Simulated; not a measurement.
**Two states of FeSnF6**

```
CELL_PARAMETERS angstrom
5.32918 0.03363 -0.00022
-2.63547 4.55735 0.14125
-2.65508 1.65287 4.81757
ATOMIC_POSITIONS crystal
F 0.40337 0.97966 0.23947
F 0.01689 0.19168 0.25059
F 0.80913 0.58831 0.24010
F 0.58083 0.02162 0.75669
Sn 0.98212 0.80604 0.74683
F 0.19439 0.42654 0.75536
Fe 0.50121 0.48803 0.50593
F 0.99882 0.99956 0.99084
```

Method: PBE, with U_eff = 4.02 eV on Fe d (all-electron-ortho-atomic projectors); PAW, plane waves to 420 eV, 4×4×4 (shifted by 0.5, 0, 0.5 steps) mesh, gaussian occupations (width 0.0292 eV), atoms fixed.

State A: F1 up, F3 up, Fe7 up, F8 up (collinear spin). State B: F1 down, F3 down, Fe7 up, F8 down (collinear spin).

**Question.** Compare the two self-consistent states.

**Answer.** State B is lower by 5.6 meV an atom at zero smearing.

```json
{"state": "A", "free energy (meV/atom)": "5.6", "largest moment in a small sphere (μB)": "3.56", "net moment (μB/cell)": "6.00", "gap on mesh (eV)": "0.36", "pressure (GPa)": "-1.5", "largest force (eV/Å)": "3.45"}
{"state": "B", "free energy (meV/atom)": "0.0", "largest moment in a small sphere (μB)": "3.54", "net moment (μB/cell)": "2.00", "gap on mesh (eV)": "0.24", "pressure (GPa)": "-1.9", "largest force (eV/Å)": "3.42"}
```

Origin: a cell with a point defect, so it need not be a known compound. Caveats: an odd or shifted mesh can miss the band edges, so this level's true gap may be smaller; no spin-orbit coupling, which can shift this gap by tenths of an eV; atoms or cell far from equilibrium; gaps of Fe, Co and Ni magnets come out low on these datasets.

Time and hardware: of two timed runs behind this (inputs of 8 atoms), the shorter took 59 s of wall time and the longer 99 s, on one thread (processor not recorded). The program was a development build.
